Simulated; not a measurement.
Method: DFT PBE, scalar-relativistic, plane waves, PAW. Several structures of SiSn7 from a search were relaxed, and the powder pattern of one of them was computed from 10° to 70° in 2θ (λ = 1.5406 Å).

Cu Kα1 powder pattern (kinematic, no thermal factors).
```tsv
2θ (°)	relative intensity
14.66	2
15.93	6
21.71	6
27.77	2
29.57	42
31.54	2
32.17	100
33.76	2
35.52	2
41.01	1
44.26	82
45.68	2
53.06	1
57.36	19
61.38	5
65.86	24
67.31	11
```

Problem. Which structure gives it?
A.

Space group P-43m (No. 215). a = 6.506 Å, b = 6.506 Å, c = 6.506 Å, α = 90.00°, β = 90.00°, γ = 90.00°
```
atom  site  symmetry       x       y       z
  Si    1a      -43m  0.0000  0.0000  0.0000
  Sn    4e       .3m  0.2386  0.2386  0.2386
  Sn    3c     -42.m  0.0000  0.5000  0.5000
```

B.

Space group Im-3m (No. 229). a = 7.476 Å, b = 7.476 Å, c = 7.476 Å, α = 90.00°, β = 90.00°, γ = 90.00°
```json
{"atom": "Si", "site": "2a", "symmetry": "m-3m", "x": "0.0000", "y": "0.0000", "z": "0.0000"}
{"atom": "Sn", "site": "6b", "symmetry": "4/mm.m", "x": "0.5000", "y": "0.0000", "z": "0.0000"}
{"atom": "Sn", "site": "8c", "symmetry": ".-3m", "x": "0.2500", "y": "0.2500", "z": "0.7500"}
```

C.

Space group P-6m2 (No. 187). a = 6.720 Å, b = 6.720 Å, c = 5.390 Å, α = 90.00°, β = 90.00°, γ = 120.00°
| atom | site | symmetry | x | y | z |
| --- | --- | --- | --- | --- | --- |
| Si | 1a | -6m2 | 0.0000 | 0.0000 | 0.0000 |
| Sn | 3j | mm2 | 0.0041 | 0.5021 | 0.0000 |
| Sn | 3k | mm2 | 0.1581 | 0.3163 | 0.5000 |
| Sn | 1f | -6m2 | 0.6667 | 0.3333 | 0.5000 |

D.

Space group P6/mmm (No. 191). a = 6.420 Å, b = 6.420 Å, c = 6.037 Å, α = 90.00°, β = 90.00°, γ = 120.00°
```tsv
atom	site	symmetry	x	y	z
Si	1a	6/mmm	0.0000	0.0000	0.0000
Sn	3g	mmm	0.5000	0.0000	0.5000
Sn	1b	6/mmm	0.0000	0.0000	0.5000
Sn	3f	mmm	0.5000	0.0000	0.0000
```

Solution. D. Its strongest line, at 2θ = 32.17°, has d = λ/(2 sin θ) = 2.780 Å and is the (2 0 0) reflection of the conventional P6/mmm cell with a = 6.420 Å, c = 6.037 Å. The others have their strongest lines at 23.7° (P-43m); 33.9° (Im-3m); 35.0° (P-6m2). In energy it lies 96 meV/atom above the lowest of those shown.

These are computed cells and needn't be stable.

Run times: 4 of the runs behind this (PBE cell relaxation; inputs of 8 atoms) took 54 s to 2.7 min of wall time each, on one thread of Intel Xeon Platinum 8259CL (Skylake/Cascade Lake). Launch command: `dft run input.yaml --threads 1 --pin off --max-ram 2560MiB --backend cpu --events-out ev --progress --plain --runs-dir out`. The hosts were shared, and the program was a development build.
